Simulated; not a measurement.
The calculation used DFT PBE, scalar-relativistic, plane waves, PAW. Settings: cutoff 420 eV, Γ-centred meshes spaced at most about 0.3 Å⁻¹, and about 0.25 Å⁻¹ or finer for metals (2π included), Gaussian smearing. Spin is collinear in cells that carry moments; the others ran without spin or lost their moments.

Temperature and zero-point effects are left out.

Question: Which of these relaxed structures of Ba₄Nb is the lowest in energy?
A.
(no moments)
Space group P-43m (No. 215). a = 6.155 Å, b = 6.155 Å, c = 6.155 Å, α = 90.00°, β = 90.00°, γ = 90.00°
```json
{"atom": "Ba", "site": "4e", "symmetry": ".3m", "x": "0.2552", "y": "0.2552", "z": "0.2552"}
{"atom": "Nb", "site": "1a", "symmetry": "-43m", "x": "0.0000", "y": "0.0000", "z": "0.0000"}
```

B.
(parallel moments up to 0.9 μB)
Space group P4/mmm (No. 123). a = 8.285 Å, b = 8.285 Å, c = 3.744 Å, α = 90.00°, β = 90.00°, γ = 90.00°
| atom | site | symmetry | x | y | z |
| --- | --- | --- | --- | --- | --- |
| Ba | 4k | m.2m | 0.2542 | 0.2542 | 0.5000 |
| Nb | 1c | 4/mmm | 0.5000 | 0.5000 | 0.0000 |

C.
(parallel moments up to 1.5 μB)
Space group Cmmm (No. 65). a = 10.578 Å, b = 12.382 Å, c = 4.090 Å, α = 90.00°, β = 90.00°, γ = 90.00°
```tsv
atom	site	symmetry	x	y	z
Ba	4j	m2m	0.5000	0.7111	0.5000
Ba	4g	2mm	0.2954	0.0000	0.0000
Nb	2a	mmm	0.0000	0.0000	0.0000
```

Answer: C. The next of these, B, lies 54 meV/atom higher. Counting all near atoms (those within 1.25 times the shortest distance at each site; a plus sign parts nearer from farther groups; a slash parts the counts of unlike sites): C has Ba 1/2+2, Nb 6; B has Ba 8, Nb 10; A has Ba 1, Nb 4. All come from invented guesses. The lowest form computed isn't among them: it has space group I4/mmm (No. 139), 50.7 Å³/atom and lies 29 meV/atom below the best shown. Even the lowest of the cells shown lies +0.64 eV/atom against the elements.

Another magnetic order may lie lower. Cells relaxed within their symmetry can be saddle points. Some structure types and database cells were kept out of the candidates from the start, so a known form may be missing.
